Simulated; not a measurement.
# Two states of Ca2CuBr2O2

```xyz
7
Lattice="0.0214 3.6943 -0.0544 4.0137 0.0214 -0.1407 2.3309 1.9789 -8.8185" Properties=species:S:1:pos:R:3 pbc="T T T"
Cu    2.4668    5.6432   -8.7513
O     6.2759    3.9398   -8.9080
O     4.3887    2.0935   -8.7739
Ca    1.9801    1.9212   -1.6917
Ca    4.3571    3.7294   -7.2756
Br    2.0891    2.0219   -5.7170
Br    4.2042    3.7461   -3.1196
```

Level: r2SCAN, with U_eff = 2.5 eV on Cu d (all-electron-ortho-atomic projectors); 500 eV; 5×5×2 (shifted by 0.5, 0.5, 0 steps) mesh; fermi-dirac occupations (width 0.1 eV); the program, fixed geometry.

State A: no moments (collinear spin). State B: Cu1 up (collinear spin).

Compare the two self-consistent states.

State B is lower by 6.3 meV an atom at zero smearing; in free energy at this smearing B lies -4.3 meV an atom from A. So small a gap isn't resolved on this mesh where a state is a metal.

| state | free energy (meV/atom) | largest moment in a small sphere (μB) | net moment (μB/cell) | gap on mesh (eV) | pressure (GPa) | largest force (eV/Å) |
| --- | --- | --- | --- | --- | --- | --- |
| A | 4.3 | 0.00 | 0.00 | metal | 2.1 | 3.31 |
| B | 0.0 | 0.48 | 0.71 | metal | 2.4 | 3.21 |

Origin: a strained cell with displaced atoms, so it need not be a known compound. Caveats: the k mesh is coarse if the cell is a metal; atoms or cell far from equilibrium; the input typed no starting moments; an odd electron count with no moments left, so an order that this cell can't hold may lie lower.

Of two timed runs behind this (inputs of 7 atoms), the shorter took 2 min of wall time and the longer 3.4 min, on one thread (processor not recorded). The program was a development build.
